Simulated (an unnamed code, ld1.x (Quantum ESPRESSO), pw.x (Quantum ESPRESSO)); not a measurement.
# Equation-of-state test of one TM potential (magnesium)

```
Element                 : magnesium (Mg)
Generator               : ld1.x (Quantum ESPRESSO) 7.5
Type                    : norm-conserving Troullier–Martins (Kleinman–Bylander form)
Functional              : LDA (PW92)
Relativity              : scalar-relativistic
Frozen core             : [Ne]
Valence charge          : 2
Reference configuration : 3s2 3p0
Partial waves           : 3s (bound): rc 2.05 bohr; 3p (bound, empty): rc 3.35 bohr; 3d channel at 0.25 Ry: rc 3.50 bohr
Local potential         : all-electron potential smoothed inside 2.80 bohr (lloc = -1)
Core correction         : Bessel-smoothed model core inside 2.00 bohr
```

Atomic tests: cutoffs needed: 8 Ry and 18 Ry (the cutoffs (Ry, on a coarse ladder) from which the occupation-weighted sum of valence levels, in a spherical-Bessel basis at the reference potential, stays within 10 and 1 mRy of its value at 400 Ry); ghost test: no extra level below or beside the all-electron valence levels (s, p, d, f tested) (spherical-Bessel basis up to 400 Ry, 20 bohr box); largest excitation error: -6.4 meV (all-electron minus pseudo) for 3s0 3p2, out of 5 test configurations.

Crystal test: sc Mg in pw.x 7.5, no spin, 11³ k-points, Fermi–Dirac smearing 0.01 Ry, cutoffs 50/200 Ry. The reference is all-electron LAPW (unnamed code) with the same functional, mesh and smearing; V0 and B0 come from Birch–Murnaghan fits to the pressures at five volumes. Errors are pseudo minus all-electron; Δ is the rms difference of the E(V) curves that follow from these fits, minima aligned, over ±6 % about the mean V0. Mesh and smearing are coarse, so the numbers serve the comparison and aren't converged zero-temperature values; the lattice is a test structure that the element need not adopt.

All-electron: a0 = 2.960 Å (V0 = 25.94 Å³/atom), B0 = 25.1 GPa.

Problem. How far does the potential miss the all-electron equation of state?

Solution. mean pressure error (GPa): -0.15; a0 (Å): 2.954; a0 error (%): -0.21; B0 error (%): +0.2; Δ (meV/atom): 0.9. The largest radius (3.50 bohr) exceeds half the bond length (2.80 bohr), so the spheres overlap, which is one possible source of error among others.

| V (Å³/atom) | P all-electron (GPa) | P pseudo (GPa) |
| --- | --- | --- |
| 24.787 | 1.25 | 1.07 |
| 25.440 | 0.51 | 0.35 |
| 26.092 | -0.14 | -0.29 |
| 26.744 | -0.72 | -0.86 |
| 27.397 | -1.23 | -1.36 |

Problem. At the middle volume, how do free energy and pressure move when the wave cutoff is lowered (ecutrho kept at four times it)?

Solution.

```json
{"cutoff (Ry)": "22", "shift of F (meV/atom)": "+2.6", "shift of P (GPa)": "-0.08"}
{"cutoff (Ry)": "30", "shift of F (meV/atom)": "+0.5", "shift of P (GPa)": "+0.00"}
{"cutoff (Ry)": "40", "shift of F (meV/atom)": "+0.2", "shift of P (GPa)": "-0.01"}
```

Input at the middle volume:

```
&control
  calculation='scf', prefix='x', pseudo_dir='./', outdir='./tmp', tstress=.true., disk_io='none'
/
&system
  ibrav=0, nat=1, ntyp=1, ecutwfc=50, ecutrho=200, nbnd=8,
  occupations='smearing', smearing='fd', degauss=0.01
/
&electrons
  conv_thr=1e-09, mixing_beta=0.4, electron_maxstep=70
/
ATOMIC_SPECIES
Mg 1.0 Mg.UPF
CELL_PARAMETERS angstrom
  2.96598618 0.00000000 0.00000000
  0.00000000 2.96598618 0.00000000
  0.00000000 0.00000000 2.96598618
ATOMIC_POSITIONS crystal
Mg 0.0000 0.0000 0.0000
K_POINTS automatic
11 11 11 0 0 0
```

```bash
pw.x < Mg.scf.in > Mg.scf.out
```

Lines of the output:

```
Message from routine setup:
     using ibrav=0 with symmetry is DISCOURAGED, use correct ibrav instead
     lattice parameter (alat)  =       5.6049  a.u.
     unit-cell volume          =     176.0775 (a.u.)^3
     number of electrons       =         2.00
     number of Kohn-Sham states=            8
     kinetic-energy cutoff     =      50.0000  Ry
     charge density cutoff     =     200.0000  Ry
     scf convergence threshold =      1.0E-09
     Exchange-correlation= PW
     number of k points=    56  Fermi-Dirac smearing, width (Ry)=  0.0100
     iteration #  1     ecut=    50.00 Ry     beta= 0.40
     total energy              =      -2.70289373 Ry
     estimated scf accuracy    <       0.00312922 Ry
     iteration #  2     ecut=    50.00 Ry     beta= 0.40
     total energy              =      -2.70251329 Ry
     estimated scf accuracy    <       0.00097400 Ry
     iteration #  3     ecut=    50.00 Ry     beta= 0.40
     total energy              =      -2.70255393 Ry
     estimated scf accuracy    <       0.00000168 Ry
     iteration #  4     ecut=    50.00 Ry     beta= 0.40
     total energy              =      -2.70255417 Ry
     estimated scf accuracy    <       0.00000005 Ry
     iteration #  5     ecut=    50.00 Ry     beta= 0.40
     total energy              =      -2.70255417 Ry
     estimated scf accuracy    <       0.00000001 Ry
     iteration #  6     ecut=    50.00 Ry     beta= 0.40
     the Fermi energy is     2.5935 ev
!    total energy              =      -2.70255417 Ry
     estimated scf accuracy    <          9.2E-11 Ry
     smearing contrib. (-TS)   =      -0.00182464 Ry
     The total energy is F=E-TS. E is the sum of the following terms:
     one-electron contribution =       1.15391903 Ry
     hartree contribution      =       0.00529680 Ry
     xc contribution           =      -1.83507662 Ry
     ewald contribution        =      -2.02486875 Ry
     convergence has been achieved in   6 iterations
          total   stress  (Ry/bohr**3)                   (kbar)     P=       -2.94
     Message from routine punch:
     Nothing written, as per user request (disk_io='none')
```

The run at the middle volume (56 k-points, 6 iterations) took about 2.5 s on one core of a shared host (Neoverse-V2, 96 threads, 742 GiB, load 29).
